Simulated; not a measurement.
## Run, LiZnAsS$_{4}$

Input file of the program:

```yaml
crystal:
  lattice:
    - [0.015845, 6.066994, 0.08249]
    - [5.922538, 0.015845, 0.001109]
    - [2.96833, 2.977345, -4.537]
  atoms:
    - { symbol: As, position: [0.730235, 0.246364, 0.534628] }
    - { symbol: Li, position: [0.533291, 0.532566, 0.960612] }
    - { symbol: S, position: [0.39288, 0.910648, 0.751506] }
    - { symbol: S, position: [0.039593, 0.098557, 0.320761] }
    - { symbol: S, position: [0.869077, 0.364304, 0.679617] }
    - { symbol: S, position: [0.649713, 0.62098, 0.264586] }
    - { symbol: Zn, position: [0.989654, 0.023026, 0.996107] }
kpoints:
  mp_grid: { grid: [4, 4, 4], shift: [0.5, 0.0, 0.5] }
magnetization:
  spin_polarized: true
scf:
  occupations: { method: gaussian, width: 0.01 }
  lower_state_search: "off"
  max_iter: 200
hamiltonian:
  pseudopotentials: { kind: paw }
  xc: pbe
total_charge: -2
basis:
  ecutwfc: 420
  fft_grid_basis: typed
output:
  forces: true
  stress: true
  eigenvalues: true
  bader: true
  populations: true
  elf: true
  write_potential: true
  volumetric_format: npy
  dos:
    e_range: [-12, 8]
    de: 0.05
    projected: { site_lists: { As: [As], Li: [Li], S: [S], Zn: [Zn] } }
checkpoint:
  read: saved_state
```

The saved state is an earlier solution for the same cell, perhaps on another mesh. The state carries no moments; the state need not be the lowest.

Output (shortened):

```
Pseudopotentials: kind: paw
Pseudopotential: As, paw, valence charge 15, recommended cutoff 420 eV (normal), As.paw
Pseudopotential: Li, paw, valence charge 3, recommended cutoff 420 eV (normal), Li.paw
Pseudopotential: S, paw, valence charge 6, recommended cutoff 420 eV (normal), S.paw
Pseudopotential: Zn, paw, valence charge 12, recommended cutoff 420 eV (normal), Zn.paw
Functional definition: PBE
  exchange = pbe_x(kappa = kappa, mu = beta*pi^2/3)
  correlation = pbe_c(beta = beta)
Crystal: 7 atoms, lattice volume = 164.493 Å³
Basis set: ecut = 420 eV, 3217 PW (Γ), exchange–correlation on 90×80×90 points (8 copies of the dense FFT grid, shifted against one another)
Bands: 35, of which v1, the nominal top of the filled ones, is band 28 counted from 1 (27 counted from 0)
Symmetry: 1 space group operations
Space group: P1 (ITA 1), of the structure as read, at distance tolerance 5.5e-5 Å
k-points: 32 of 64 (time reversal used)
Initial density: read from a saved state, or passed on in memory by an earlier SCF of this step, an earlier step, the calling program or the single point that the run made first
Functional: x = pbe(κ = 0.804, μ = 0.2195), c = pbe(β = 0.0667)
Magnetization: 0.0000 μB (28.0000 up, 28.0000 down)
Absolute magnetization: 0.0000 μB (∫|ρ↑−ρ↓|)
Spin contamination: 0.0000 ħ² per cell (⟨S²⟩ above its minimum at these occupations)
Per-site moments (μB) at R_I (Å): [(0.0, 0.7522), (0.0, 0.9803), (0.0, 0.9060), (0.0, 0.9027), (0.0, 0.7522), (0.0, 0.9357), (0.0, 0.9842)]
Free energy (F): -11977.5868 eV
Harris-Foulkes:  -11977.5868 eV  (|F-HF|=3.68e-8)
Internal energy: -11977.5868 eV  (E = F + TS)
E sigma→0 (E₀):  -11977.5868 eV
Fermi energy:    6.6841 eV
--- Per-component energies (eV) ---
  E_band       = -468.2001
  E_kinetic    = 718.0388
  E_local      = -5823.0738  (includes V_loc(G=0)·N_el)
  E_nonlocal   = 29.4959
  E_hartree    = 2663.3830
  E_xc         = -637.4542
  E_vxc        = -522.7473  (∫ρ·V_xc dr)
  E_paw        = -6085.7268  (= ΣΔE_a)
  E_vpaw       = -196.6910  (= ΣTr[D̂ρ^β])
  E_aug_tail   = -0.0003  (compensation charges beyond the density's cutoff)
  E_ewald      = -2842.2494
  E_smearing   =  0.0000  (= −TS)
  E_deformation_potential = -20.2209  (in the stress; not in F)
--- Forces (eV/Å), atoms counted from 1 ---
  atom   1  As    -6.3268    -7.4372     4.8377
  atom   2  Li     0.1835    -0.0112    -0.2243
  atom   3  S     -1.9411    -2.4865    -2.3668
  atom   4  S     -1.9582     1.8799     1.5398
  atom   5  S      8.3084     9.5936    -5.5662
  atom   6  S      2.1493    -1.7589     2.1934
  atom   7  Zn    -0.4151     0.2203    -0.4136
--- Stress (GPa, compression-positive) ---
       14.4020       7.8394      -1.0702
        7.8394      15.3190      -5.8717
       -1.0702      -5.8717       6.3512
  P = ⅓ Tr σ = 12.0241 GPa (120.241 kbar)
--- Bader charges: 7 sites ---
  site symbol  charge [e]  shift [e]    m [muB]
     0     As      0.9555     0.0130     0.0000
     1     Li      0.8635     0.0006     0.0000
     2      S     -1.1520     0.0007     0.0000
     3      S     -1.0895     0.0003     0.0000
     4      S     -1.0787     0.0149     0.0000
     5      S     -1.1810     0.0007     0.0000
     6     Zn      0.6821     0.0002     0.0000
```

Origin: a cell with a point defect, so it need not be a known compound. Caveats: the input typed no starting moments; atoms or cell far from equilibrium; charged cell with a uniform background.

Run time: the run behind this (7 atoms in its input) took 72 s on one thread (processor not recorded). The program was a development build.
